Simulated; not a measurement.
# ZnCd2Te3: stability and properties of the best candidate, part 3 of 3

Aim: test the lowest cell that a structure search found for ZnCd2Te3, compute its properties.

DFT PBE, scalar-relativistic, plane waves, PAW.

## (5) The cell scaled to 0.97 of its volume

Contents of input.yaml:

```yaml
crystal:
  lattice:
    - [3.9189126446, -6.8019039327, 0.0045693405]
    - [3.9189126446, 6.8019039327, 0.0045693405]
    - [-2.5936198529, 0.0, 7.381099077]
  atoms:
    - { symbol: Zn, position: [0.9194539579, 0.0795118928, 0.9992675412] }
    - { symbol: Zn, position: [0.0795118928, 0.9194539579, 0.4992675412] }
    - { symbol: Cd, position: [0.5834868284, 0.4150132467, 2.90321e-05] }
    - { symbol: Cd, position: [0.2467966003, 0.7544354636, -0.0002579141] }
    - { symbol: Cd, position: [0.4150132467, 0.5834868284, 0.5000290321] }
    - { symbol: Cd, position: [0.7544354636, 0.2467966003, 0.4997420859] }
    - { symbol: Te, position: [0.5563099713, 0.7248530723, 0.8826526393] }
    - { symbol: Te, position: [0.190682556, 0.040515176, 0.8613789752] }
    - { symbol: Te, position: [0.8791006886, 0.3598405458, 0.8819297263] }
    - { symbol: Te, position: [0.040515176, 0.190682556, 0.3613789752] }
    - { symbol: Te, position: [0.7248530723, 0.5563099713, 0.3826526393] }
    - { symbol: Te, position: [0.3598405458, 0.8791006886, 0.3819297263] }
basis:
  ecutwfc: 420
kpoints:
  mp_grid: { grid: [4, 4, 4] }
hamiltonian:
  xc: pbe
scf:
  occupations: { method: gaussian, width: 0.02 }
output:
  forces: true
  stress: true
  eigenvalues: true
relax:
  adjacent_minimum: "off"
  f_tol: 0.01
  max_steps: 30
  cell: { stress_tol: 0.1, fix: [volume] }
```

The run is started by

```
dft run input.yaml --threads 1 --pin off --max-ram 2560MiB --backend cpu --events-out ev --progress --plain --runs-dir out
```

The log of the run:

```text
Warning: RAYON_NUM_THREADS=4 ignored (pool sized by the plan → 1); use --threads N
Engine: dft, aarch64-unknown-linux-gnu
Pseudopotentials: kind: paw
Pseudopotential: Zn, paw, valence charge 12, recommended cutoff 420 eV (normal), Zn.paw
Pseudopotential: Cd, paw, valence charge 20, recommended cutoff 420 eV (normal), Cd.paw
Pseudopotential: Te, paw, valence charge 16, recommended cutoff 420 eV (normal), Te.paw
Functional definition: PBE
  parameter kappa = 0.804
  parameter beta = 0.06672455060314922
  exchange = pbe_x(kappa = kappa, mu = beta*pi^2/3)
  correlation = pbe_c(beta = beta)
Crystal: 12 atoms, lattice volume = 393.663 Å³
Basis set: ecut = 420 eV, 7639 PW (Γ), exchange–correlation on 108×108×108 points (8 copies of the dense FFT grid, shifted against one another)
Bands: 120, of which v1, the nominal top of the filled ones, is band 100 counted from 1 (99 counted from 0)
Symmetry: 2 space group operations
Space group: Cc (ITA 9), of the structure as read, at distance tolerance 7.3e-5 Å
k-points: 24 of 64 (time reversal used)
Non-local potential: Zn, projectors of the file, l = 0: 2, l = 1: 2, l = 2: 3, l = 3: 1
Non-local potential: Cd, projectors of the file, l = 0: 3, l = 1: 2, l = 2: 2, l = 3: 1
Non-local potential: Te, projectors of the file, l = 0: 2, l = 1: 2, l = 2: 2, l = 3: 2
PAW form: soft (Blöchl's): semilocal exchange-correlation on the pseudo side does not see the compensation charge
PAW one-centre angular grid: Zn, 590 points (default); XC on 64 Gauss nodes
PAW one-centre angular grid: Cd, 590 points (default); XC on 64 Gauss nodes
PAW one-centre angular grid: Te, 590 points (default); XC on 64 Gauss nodes
Initial density: superposition of atomic densities (neutral atoms: chi_scale 0, normalization atom), corrected by the library's trained network
Initial wavefunctions: pseudopotential atomic-orbital guess
Functional: x = pbe(κ = 0.804, μ = 0.2195149727645171), c = pbe(β = 0.06672455060314922)
SCF iter   1: F=—  HF=-81541.101274 eV  |F-HF|=—  |Δ(HF+E_count)|=         —  Δρ=1.32e-3  dr2=1.56e-2  ethr=1.77e-3  ⟨swp⟩=6.6  Hψ=10743  notcnv=0  defer=52
preconditioner: auto → Resta (q_TF=auto, 2.437 Å⁻¹)  ε∞=4.3  [insulator: Δε(μ)=0.791 eV  Ē_g=10.682 eV  σ=0.020 eV  W_gap=1.00  n_scr=80 (ndim 8)  ℏωp=19.4 eV  f_vac=0.170  D(μ)=0.00/eV (n_scr^D=0)  ε∞_Penn≈4.3]
SCF iter   2: F=—  HF=-81541.099744 eV  |F-HF|=—  |Δ(HF+E_count)|=   1.53e-3  Δρ=7.81e-4  dr2=4.75e-3  ethr=7.82e-6  ⟨swp⟩=2.0  Hψ=4767  notcnv=0  defer=321
SCF iter   3: F=—  HF=-81541.099754 eV  |F-HF|=—  |Δ(HF+E_count)|=   9.75e-6  Δρ=6.01e-4  dr2=8.52e-4  ethr=2.37e-6  ⟨swp⟩=2.0  Hψ=4014  notcnv=0  defer=321
SCF iter   4: F=—  HF=-81541.099407 eV  |F-HF|=—  |Δ(HF+E_count)|=   3.47e-4  Δρ=1.61e-4  dr2=1.41e-4  ethr=4.26e-7  ⟨swp⟩=2.0  Hψ=3335  notcnv=0  defer=321
SCF iter   5: F=—  HF=-81541.099471 eV  |F-HF|=—  |Δ(HF+E_count)|=   6.42e-5  Δρ=8.42e-5  dr2=4.76e-5  ethr=7.05e-8  ⟨swp⟩=2.4  Hψ=4277  notcnv=0  defer=321
SCF iter   6: F=—  HF=-81541.099526 eV  |F-HF|=—  |Δ(HF+E_count)|=   5.48e-5  Δρ=3.55e-5  dr2=6.78e-6  ethr=2.38e-8  ⟨swp⟩=2.0  Hψ=3855  notcnv=0  defer=321
SCF iter   7: F=—  HF=-81541.099538 eV  |F-HF|=—  |Δ(HF+E_count)|=   1.16e-5  Δρ=1.02e-5  dr2=4.66e-7  ethr=3.39e-9  ⟨swp⟩=2.0  Hψ=3855  notcnv=0  defer=321
SCF iter   8: F=-81541.099539 eV  HF=-81541.099539 eV  |F-HF|=2.89e-8  |Δ(HF+E_count)|=   1.29e-6  Δρ=3.26e-6  dr2=4.14e-8  ethr=5.00e-11  ⟨swp⟩=12.4  Hψ=14882  notcnv=0
SCF 1 converged in 8 iterations: F = -81541.099539 eV  dr2 = 4.14e-8
relax step   1: F+E_penalty+E_count = -81541.09953887 eV  Δ(F+E_penalty+E_count) = +0.000e0 eV  max|allowed force component| = 1.139e-2 eV/Å  Δτ_max = 0.0000 Å  P = +1.234 GPa  Ω = 393.663 Å³  fix = [volume]  reactions: volume +1.234 GPa  (8 SCF iters, dr2 threshold 1.00e-7 eV, accepted)
[... 12 lines left out ...]
relax step   2: F+E_penalty+E_count = -81541.09965109 eV  Δ(F+E_penalty+E_count) = -1.122e-4 eV  max|allowed force component| = 1.101e-2 eV/Å  Δτ_max = 0.0061 Å  P = +1.226 GPa  Ω = 393.663 Å³  energy of the carried Pulay correction = +5.800e-16 eV  fix = [volume]  reactions: volume +1.226 GPa  (7 SCF iters, dr2 threshold 8.11e-9 eV, accepted)
[... 8 lines left out ...]
relax step   3: F+E_penalty+E_count = -81541.09975298 eV  Δ(F+E_penalty+E_count) = -1.019e-4 eV  max|allowed force component| = 1.521e-3 eV/Å  Δτ_max = 0.0025 Å  P = +1.229 GPa  Ω = 393.663 Å³  energy of the carried Pulay correction = +1.353e-15 eV  fix = [volume]  reactions: volume +1.229 GPa  (6 SCF iters, dr2 threshold 7.57e-9 eV, accepted)
[... 8 lines left out ...]
relax step   4: F+E_penalty+E_count = -81541.09976008 eV  Δ(F+E_penalty+E_count) = -7.105e-6 eV  max|allowed force component| = 1.521e-3 eV/Å  Δτ_max = 0.0000 Å  P = +1.229 GPa  Ω = 393.663 Å³  fix = [volume]  reactions: volume +1.229 GPa  stress off target by 3.33e-3 GPa on what of the cell is left free  SCF on the basis re-selected at this cell (its energy is not comparable with the rows above)  (4 SCF iters)
basis re-selected at this cell: Δ(F+E_penalty+E_count) = -7.105e-6 eV, ΔP = -0.000 GPa vs the last step (what re-selecting the basis moved, of the pressure what is left beyond the Pulay correction that the steps carried, after the strain that the cell walked since its last selection, with what the two solves' SCF thresholds leave and, on support functions, any second-order correction that the steps lacked; it is no measure of the basis error at this ecutwfc). This SCF's stress stands 3.33e-3 GPa from its target on what of the cell is left free (relax.cell.stress_tol is 1.00e-1 GPa) and its largest allowed force component is 1.52e-3 eV/Å (relax.f_tol is 1.00e-2 eV/Å): within both
SCF converged after 4 iterations
Free energy (F): -81541.099760 eV
Harris-Foulkes:  -81541.099760 eV  (|F-HF|=4.37e-11)
Internal energy: -81541.099760 eV  (E = F + TS)
E sigma→0 (E₀):  -81541.099760 eV
Fermi energy:    7.447407 eV
--- Per-component energies (eV) ---
  E_band       = -3746.408714
  E_kinetic    = 3363.492481
  E_local      = -28552.483881  (includes V_loc(G=0)·N_el)
  E_nonlocal   = -499.702650
  E_hartree    = 14396.664893
  E_xc         = -1725.609816
  E_vxc        = -1613.313954  (∫ρ·V_xc dr)
  E_paw        = -47964.892210  (= ΣΔE_a)
  E_vpaw       = -5237.729433  (= ΣTr[D̂ρ^β])
  E_aug_tail   = -0.001749  (compensation charges beyond the density's cutoff)
  E_ewald      = -20558.566829
  E_smearing   = -0.000000  (= −TS)
  E_closure    = 0.000000  (closes the sum)
  Σ components = -81541.099760   (vs F -81541.099760, Δ=0.00e0)
--- Forces (eV/Å), atoms counted from 1 ---
  atom   1  Zn     0.00028914    -0.00075807    -0.00152144
  atom   2  Zn     0.00028914     0.00075807    -0.00152144
  atom   3  Cd    -0.00024827    -0.00031616     0.00050551
  atom   4  Cd     0.00022079    -0.00026066     0.00076744
  atom   5  Cd    -0.00024827     0.00031616     0.00050551
  atom   6  Cd     0.00022079     0.00026066     0.00076744
  atom   7  Te    -0.00035477     0.00061161    -0.00060598
  atom   8  Te     0.00022622     0.00038923     0.00123104
  atom   9  Te    -0.00013304     0.00003468    -0.00037661
  atom  10  Te     0.00022622    -0.00038923     0.00123104
  atom  11  Te    -0.00035477    -0.00061161    -0.00060598
  atom  12  Te    -0.00013304    -0.00003468    -0.00037661
  max |Σ_I F_I| component: 1.42e-7 eV/Å
--- Stress (GPa, compression-positive) ---
        1.227325      -0.000000       0.002474
       -0.000000       1.230316      -0.000000
        0.002474      -0.000000       1.228998
  P = ⅓ Tr σ = 1.2289 GPa (12.289 kbar)
--- Band table (eV; the first three rows and the last of 24) ---
  k-point 0: bands = ["-95.0560", "-95.0560", "-95.0529", "-95.0529", "-56.1239", "-56.1239", "-56.1168", "-56.1167", "-56.1160", "-56.1160", "-56.1155", "-56.1155", "-56.1153", "-56.1153", "-56.1125", "-56.1125", "-29.0387", "-29.0387", "-29.0357", "-29.0357", "-29.0342", "-29.0340", "-29.0284", "-29.0283", "-29.0264", "-29.0263", "-28.9729", "-28.9728", "-28.9690", "-28.9690", "-28.9684", "-28.9683", "-28.9660", "-28.9659", "-28.9643", "-28.9641", "-28.9626", "-28.9625", "-28.9618", "-28.9615", "-28.9577", "-28.9577", "-28.9560", "-28.9557", "-28.9542", "-28.9540", "-4.2056", "-3.6850", "-3.5412", "-3.5389", "-3.5343", "-3.5275", "-1.1511", "-1.1425", "-1.1359", "-1.1095", "-1.0931", "-1.0776", "-1.0724", "-0.9987", "-0.9903", "-0.9903", "-0.9700", "-0.9529", "-0.9487", "-0.9458", "-0.9398", "-0.8713", "-0.7832", "-0.6894", "-0.6686", "-0.6588", "0.3804", "0.4426", "0.4857", "0.4908", "0.5037", "0.5065", "0.5244", "0.5253", "0.5627", "0.6068", "2.3565", "2.5387", "2.7260", "3.0280", "3.0635", "4.3482", "4.3870", "4.5940", "4.6048", "5.3932", "5.3952", "5.6706", "5.8170", "6.2662", "6.2744", "7.0340", "7.0411", "7.0440", "7.8509", "8.7990", "9.8781", "10.1708", "10.6890", "10.7678", "11.4748", "11.5910", "11.6156", "11.7648", "11.8229", "12.1056", "12.1831", "12.1868", "12.4532", "12.8333", "12.9542", "13.9407", "13.9412", "14.0900"]
[... 3 lines left out ...]
--- Relaxed structure (3 steps of the walk, 3 accepted, 1 SCFs on fresh bases) ---
  F+E_penalty+E_count = -81541.09976008 eV   max|allowed force component| = 1.521e-3 eV/Å   (the final SCF, on the basis selected at the relaxed cell)
  cell:  # Å, volume = 393.6634 Å³
    - [3.9181270575022116, -6.804453636734434, 0.006247369140135181]
    - [3.9181270575022116, 6.804453636734434, 0.00624736914013518]
    - [-2.589936652175765, -5.313901155106428e-19, 7.378706619945054]
  atoms:
    - { symbol: Zn, position: [0.9196582197913816, 0.07929314526113018, 0.9990919059301597] }
    - { symbol: Zn, position: [0.07929314526113015, 0.9196582197913815, 0.4990919059301597] }
    - { symbol: Cd, position: [0.5832459191243592, 0.41455625759470416, 8.471149850842801e-6] }
    - { symbol: Cd, position: [0.2468486852713839, 0.7548372854617112, -0.00029330513717530356] }
    - { symbol: Cd, position: [0.4145562575947041, 0.5832459191243592, 0.500008471149851] }
    - { symbol: Cd, position: [0.7548372854617112, 0.24684868527138387, 0.4997066948628247] }
    - { symbol: Te, position: [0.5564289725152577, 0.7249765594709451, 0.8830261966195154] }
    - { symbol: Te, position: [0.19047768667440504, 0.04053147490499395, 0.8609198903789216] }
    - { symbol: Te, position: [0.8793703357165736, 0.35977545791315385, 0.8822468410587275] }
    - { symbol: Te, position: [0.04053147490499395, 0.19047768667440504, 0.36091989037892175] }
    - { symbol: Te, position: [0.7249765594709451, 0.5564289725152577, 0.3830261966195154] }
    - { symbol: Te, position: [0.3597754579131539, 0.8793703357165735, 0.3822468410587275] }
```

Run time: 9.9 min. Hardware: 1 thread of Arm Neoverse V2, shared host; peak memory 1.1 GiB.

The steps of the relaxation:

```
step  energy from step 1 (eV/cell)  largest force component (eV/Å)  pressure (GPa)  volume (Å³)
   1                        0.0000                          0.0114            1.23       393.66
   2                       -0.0001                          0.0110            1.23       393.66
   3                       -0.0002                          0.0015            1.23       393.66
   4                       -0.0002                          0.0015            1.23       393.66
```

Step 1 is the start. Step 4 repeats the geometry before it on a plane-wave basis chosen anew for that cell, so its energy need not be comparable with the rows above.

Lengths and angles in the start's conventional setting:

|  | before | after | change |
| --- | --- | --- | --- |
| a (Å) | 7.838 | 7.836 | 0.0 % |
| b (Å) | 13.604 | 13.609 | 0.0 % |
| c (Å) | 7.824 | 7.820 | 0.0 % |
| β (°) | 109.29 | 109.25 | 0.0 % |
| volume (Å³/atom) | 32.81 | 32.81 | 0.0 % |
| shortest distance (Å) | 2.656 | 2.655 | 0.0 % |
| space group (0.01 Å) | Cc | Cc | same |

Forces and stress were held to the start's 2 operations: a distortion of lower symmetry was not tested.

## (6) Powder pattern

Computed from the final cell, indexed on its conventional cell:

Cu Kα1 powder pattern (kinematic, no thermal factors).
2θ (°) (relative intensity): 23.75 (1, 1 1 -2), 23.79 (50, 2 0 0), 23.80 (100, 1 3 -1), 23.84 (50, 0 0 2), 26.27 (2, 2 2 -1), 27.53 (1, 1 3 1), 30.79 (1, 1 1 2), 32.82 (1, 2 2 1), 34.75 (2, 1 5 0), 39.30 (25, 0 6 0), 39.34 (26, 2 0 2), 39.37 (52, 3 3 -1), 39.42 (52, 1 3 -3), 44.91 (1, 1 5 2), 46.47 (15, 2 6 0), 46.48 (16, 3 3 1), 46.49 (16, 0 6 2), 46.52 (15, 1 3 3), 46.59 (8, 4 0 -2), 46.62 (16, 3 3 -3), 46.66 (8, 2 0 -4), 56.82 (16, 2 6 2), 57.05 (8, 4 0 -4), 62.45 (6, 1 9 -1), 62.47 (3, 4 0 2), 62.53 (6, 5 3 -1), 62.53 (3, 2 0 4), 62.55 (6, 4 6 -2), 62.61 (6, 2 6 -4), 62.65 (6, 1 3 -5), 71.30 (8, 3 9 -1), 71.30 (8, 5 3 1), 71.33 (8, 1 9 -3), 71.42 (8, 1 3 5), 71.43 (4, 6 0 -2), 71.48 (8, 4 6 -4), 71.58 (4, 2 0 -6), 76.33 (3, 3 9 1), 76.35 (3, 4 6 2), 76.37 (3, 1 9 3), 76.41 (5, 6 0 0), 76.44 (3, 3 9 -3), 76.57 (2, 0 0 6), 76.62 (2, 6 0 -4), 76.66 (3, 5 3 -5), 76.71 (2, 4 0 -6), 84.54 (2, 0 12 0), 84.62 (2, 4 0 4), 84.70 (5, 6 6 -2), 84.85 (5, 2 6 -6), 89.42 (2, 2 12 0), 89.44 (2, 0 12 2), 89.47 (2, 5 3 3), 89.50 (4, 6 6 0), 89.54 (2, 3 3 5), 89.60 (2, 1 9 -5), 89.66 (2, 0 6 6), 89.67 (2, 7 3 -3), 89.70 (2, 6 6 -4), 89.79 (2, 4 6 -6), 89.85 (2, 3 3 -7)

## (7) Results

What follows sums up all 3 parts.

```
                quantity                                                                                                value
       lowest cell found  space group Cc (No. 9), a = 7.918 Å, b = 13.743 Å, c = 7.903 Å, α = 90.00°, β = 109.29°, γ = 90.00°
                  volume                                                                                        33.82 Å³/atom
energy over the elements                                                                                        -0.46 eV/atom
                     gap                                                                          0.70 eV, direct on the path
```

The runner-up of the search lies within 1 meV/atom, too close to rank. The kicked cell came back; modes that don't fit its repeat aren't tested by that. No phonon check of the final cell was finished. It has a gap of 0.70 eV, with the valence top at Γ and the conduction bottom at Γ on the path. Of the projected weight, the top eV of the valence band is Te 5p (96 %), and the lowest eV of the conduction band Cd 5s (37 %) and Te 5p (27 %). The energy over the elements is uncorrected, from the elements' standard structures. It lies below the elements, which doesn't yet make it stable: competing phases were not computed in this session. It is the lowest found among small cells, not a proven ground state. These runs have no spin-orbit coupling; with Te it would split and shift bands.
